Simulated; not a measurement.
Theory: DFT PBE, scalar-relativistic, plane waves, PAW. All cells share a 420 eV cutoff and Γ-centred k meshes spaced about 0.3 Å⁻¹ or finer (0.25 for metals, 2π included). No spin polarisation in the final relaxations.

All energies are static (0 K, no zero-point motion). All come from trial cells, and lower structures may exist.

Task: Order these relaxed structures of MgZn2TeSe2 by energy, lowest first, with the energy over the lowest of them.
A.

```cif
data_structure
_symmetry_space_group_name_H-M 'Imm2'
_symmetry_Int_Tables_number 44
_cell_length_a 4.2059
_cell_length_b 12.7621
_cell_length_c 5.9670
_cell_angle_alpha 90.000
_cell_angle_beta 90.000
_cell_angle_gamma 90.000
_cell_volume 320.29
loop_
_atom_site_label
_atom_site_type_symbol
_atom_site_symmetry_multiplicity
_atom_site_Wyckoff_symbol
_atom_site_fract_x
_atom_site_fract_y
_atom_site_fract_z
_atom_site_occupancy
Mg1 Mg 2 a 0.00000 0.00000 0.02968 1
Zn1 Zn 4 d 0.50000 0.17632 0.48951 1
Te1 Te 2 b 0.50000 0.00000 0.72863 1
Se1 Se 4 d 0.00000 0.17434 0.25634 1
```

B.

```cif
data_structure
_symmetry_space_group_name_H-M 'Cmc2_1'
_symmetry_Int_Tables_number 36
_cell_length_a 12.7747
_cell_length_b 7.3077
_cell_length_c 6.8585
_cell_angle_alpha 90.000
_cell_angle_beta 90.000
_cell_angle_gamma 90.000
_cell_volume 640.27
loop_
_atom_site_label
_atom_site_type_symbol
_atom_site_symmetry_multiplicity
_atom_site_Wyckoff_symbol
_atom_site_fract_x
_atom_site_fract_y
_atom_site_fract_z
_atom_site_occupancy
Mg1 Mg 4 a 0.00000 0.19043 0.02059 1
Zn1 Zn 8 b 0.82349 0.65719 0.98851 1
Te1 Te 4 a 0.00000 0.81518 0.11125 1
Se1 Se 8 b 0.82379 0.34070 0.12407 1
```

C.

```cif
data_structure
_symmetry_space_group_name_H-M 'P3m1'
_symmetry_Int_Tables_number 156
_cell_length_a 4.2115
_cell_length_b 4.2115
_cell_length_c 10.4664
_cell_angle_alpha 90.000
_cell_angle_beta 90.000
_cell_angle_gamma 120.000
_cell_volume 160.77
loop_
_atom_site_label
_atom_site_type_symbol
_atom_site_symmetry_multiplicity
_atom_site_Wyckoff_symbol
_atom_site_fract_x
_atom_site_fract_y
_atom_site_fract_z
_atom_site_occupancy
Mg1 Mg 1 a 0.00000 0.00000 0.01816 1
Zn1 Zn 1 c 0.66667 0.33333 0.64830 1
Zn2 Zn 1 b 0.33333 0.66667 0.33932 1
Te1 Te 1 c 0.66667 0.33333 0.90244 1
Se1 Se 1 b 0.33333 0.66667 0.57596 1
Se2 Se 1 a 0.00000 0.00000 0.26581 1
```

D.

```cif
data_structure
_symmetry_space_group_name_H-M 'I-4m2'
_symmetry_Int_Tables_number 119
_cell_length_a 4.2331
_cell_length_b 4.2331
_cell_length_c 17.8403
_cell_angle_alpha 90.000
_cell_angle_beta 90.000
_cell_angle_gamma 90.000
_cell_volume 319.68
loop_
_atom_site_label
_atom_site_type_symbol
_atom_site_symmetry_multiplicity
_atom_site_Wyckoff_symbol
_atom_site_fract_x
_atom_site_fract_y
_atom_site_fract_z
_atom_site_occupancy
Mg1 Mg 2 a 0.00000 0.00000 0.00000 1
Zn1 Zn 4 e 0.50000 0.50000 0.16117 1
Te1 Te 2 d 0.50000 0.00000 0.25000 1
Se1 Se 4 f 0.00000 0.50000 0.08413 1
```

Result: D (0 meV/atom), B (22 meV/atom), A (33 meV/atom), C (73 meV/atom). Forms: D I-4m2; B Cmc2_1; A Imm2; C P3m1. Counting Se or Te atoms around Mg and Zn (for each partner element, those within 1.25 times its shortest distance or 1.15 times the sum of covalent radii, where it is the nearest in units of that sum or under 1.3): D has Mg 4, Zn 4; B has Mg 4, Zn 4; A has Mg 4, Zn 4; C has Mg 4, Zn 4.

These runs have no spin–orbit coupling, which can matter for Te. With atoms moved at random, I-4m2, Cmc2_1 and Imm2 came back. Without a clear test, and held by symmetry: P3m1.

Some candidate types were left out of the draw beforehand, so a known form may be missing.

Timing: 8 of the runs behind this (PBE cell relaxation; inputs of 6 to 12 atoms) needed 23 s to 5.9 min of wall time each (median 2.6 min), on one thread of Arm Neoverse V2. Launch command: `dft run input.yaml --threads 1 --pin off --max-ram 2560MiB --backend cpu --events-out ev --progress --plain --runs-dir out`. The hosts were shared, and the program was a development build.
